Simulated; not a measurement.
**A sheet of SnSe$_{2}$ under strain**

A free-standing layer, 3 atoms in a cell of 3.753 × 3.753 Å at 120° (1H type), 3.45 Å between its outer nuclei, built from a prototype, its stability not tested in these runs. The program: PBE+D3(BJ), PAW, 420 eV, 12×12×1 mesh. It is strained by x per cent equally along both axes, atoms relaxed; y is the tensile stress along x per length. The small cell can't ripple, as a free sheet would under compression.

```tsv
x (%)	y (N/m)
-4.0	?
-2.0	-2.07
0.0	-0.02
2.0	1.74
4.0	3.19
7.0	4.72
```

Q: Fit y = c1 x + c2 x² to the other rows, give the stiffness, and predict the missing row.

A: Least squares on the rows shown. y = 0.9553 x − 0.04010 x². The stiffness C11 + C12 is 100 c1 = 96 N/m, and the parabola would peak at x = 12 %, far outside the rows, so that is no strength. At x = -4.0 the fit asked for gives -4.46 N/m. The run gave -4.23 N/m, so the fit is 0.23 N/m too low, 2.6 % of the span of the series, against an rms of 0.01 N/m on the fitted rows. The row lies outside the fitted range. With a term in x³ added, a fit to the same known rows predicts -4.45 N/m, no real gain.

Wall-clock times with 3 atoms in the input, where recorded: PBE+D3(BJ) relaxation (5 runs), 3.3 to 5 min each; PBE+D3(BJ) cell relaxation, 4.8 min. They ran on one thread of Intel Xeon at 2.5 GHz (Skylake/Cascade Lake). This isn't a like-for-like benchmark. The hosts were shared, so the times are rough. The program was a development build.
